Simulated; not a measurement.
Trial structure of MnInCu, not yet relaxed:

```cif
data_structure
_symmetry_space_group_name_H-M 'P 1'
_symmetry_Int_Tables_number 1
_cell_length_a 4.6133
_cell_length_b 4.6133
_cell_length_c 6.0320
_cell_angle_alpha 90.000
_cell_angle_beta 90.000
_cell_angle_gamma 120.000
_cell_volume 111.18
loop_
_atom_site_label
_atom_site_type_symbol
_atom_site_fract_x
_atom_site_fract_y
_atom_site_fract_z
_atom_site_occupancy
Mn1 Mn 0.00000 0.00000 0.68049 1
Mn2 Mn 0.00000 0.00000 0.18049 1
In1 In 0.33333 0.66667 0.70762 1
In2 In 0.66667 0.33333 0.20762 1
Cu1 Cu 0.33333 0.66667 0.20108 1
Cu2 Cu 0.66667 0.33333 0.70108 1
```

All numbers below come from an electronic-structure code, DFT PBE, scalar-relativistic, plane waves, PAW. Plane waves to 420 eV, a k mesh through Γ of 6×6×4 on the computed 6-atom cell and Gaussian smearing (0.10 eV); collinear spin from starting moments 4.0 4.0 0.0 0.0 0.0 0.0 μB.

Energies over the elements count from the elements' standard structures at the same level, with no fitted energy shifts.

Question: Estimate its pressure, forces and energy as it stands.

Answer: The pressure is 0.8 GPa (the mean over three directions, positive in compression), the largest force is 0.23 eV/Å, and the energy is +0.45 eV/atom against the elements. The shortest distance is 2.66 Å.

Question: How much does it gain on relaxing, and where does it end?

Answer: Relaxing gains about 0.30 eV/atom (the start's value is from the coarse mesh, so the gain is rough) in 12 ionic steps and ends at +0.15 eV/atom on the finer mesh. The symmetry goes from P6_3mc (No. 186) to P6_3/mmc (No. 194). The volume per atom shrinks by 13.0 %, from 18.5 to 16.1 Å³. The shortest distance goes from 2.66 Å (In–Cu) to 2.58 Å (In–Cu). Conventional cell: a = 4.473 Å, c = 5.583 Å. Mn is surrounded by 2 Mn at 2.79 Å, 6 Cu at 2.94 Å and 6 In at 2.94 Å; In has 3 Cu at 2.58 Å, 2 Cu at 2.79 Å and 6 Mn at 2.94 Å; Cu has 3 In at 2.58 Å, 2 In at 2.79 Å and 6 Mn at 2.94 Å.

The last run used collinear spin, a 12×12×8 mesh (in the run's order of axes) for its 6-atom cell and Gaussian smearing of 0.10 eV. Another magnetic order may lie lower. The relaxation can't lower the symmetry of the start. Symmetry constrained the relaxation, so the result can be a saddle point.

Wall-clock times with 6 atoms in the input, where recorded: PBE single point, 22 s; PBE cell relaxation (2 runs), 2 to 2.8 min each. They ran on 4 threads of Intel Xeon at 2.7 GHz. Launch command: `dft run input.yaml --threads 4 --pin off --max-ram 8192MiB --backend cpu --events-out ev --progress --plain --runs-dir out`. This isn't a like-for-like benchmark. The hosts were shared with other jobs. The program was a development build.
